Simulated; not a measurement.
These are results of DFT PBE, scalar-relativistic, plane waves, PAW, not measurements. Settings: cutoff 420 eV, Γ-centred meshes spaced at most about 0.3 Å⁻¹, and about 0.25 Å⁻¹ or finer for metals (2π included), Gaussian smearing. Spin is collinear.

These are static total energies at zero pressure.

Question: Order these relaxed structures of CaAlO₄ by energy, lowest first, with the energy over the lowest of them.
A.
(parallel moments up to 0.7 μB)
Space group P4/mmm (No. 123). a = 3.632 Å, b = 3.632 Å, c = 5.075 Å, α = 90.00°, β = 90.00°, γ = 90.00°
```json
{"atom": "Ca", "site": "1d", "symmetry": "4/mmm", "x": "0.5000", "y": "0.5000", "z": "0.5000"}
{"atom": "Al", "site": "1a", "symmetry": "4/mmm", "x": "0.0000", "y": "0.0000", "z": "0.0000"}
{"atom": "O", "site": "4i", "symmetry": "2mm.", "x": "0.5000", "y": "0.0000", "z": "0.7983"}
```

B.
(parallel moments up to 0.6 μB)
Space group P-43m (No. 215). a = 4.620 Å, b = 4.620 Å, c = 4.620 Å, α = 90.00°, β = 90.00°, γ = 90.00°
| atom | site | symmetry | x | y | z |
| --- | --- | --- | --- | --- | --- |
| Ca | 1a | -43m | 0.0000 | 0.0000 | 0.0000 |
| Al | 1b | -43m | 0.5000 | 0.5000 | 0.5000 |
| O | 4e | .3m | 0.7193 | 0.7193 | 0.7193 |

Answer: A (0 meV/atom), B (14 meV/atom). Counting O atoms around Al and Ca (those within 1.25 times the shortest such distance or 1.15 times the sum of covalent radii): A has Ca 8, Al 8; B has Ca 4, Al 4. Both come from invented guesses. The lowest form computed isn't among them: it has space group P4/mmm (No. 123), 10.7 Å³/atom and lies 26 meV/atom below the best shown.

The k mesh leaves some 4 meV/atom of noise in the energy of each metallic cell. The magnetic state reached may not be the lowest. Cells relaxed within their symmetry can be saddle points. Some candidate types were left out of the draw beforehand, so a known form may be missing.
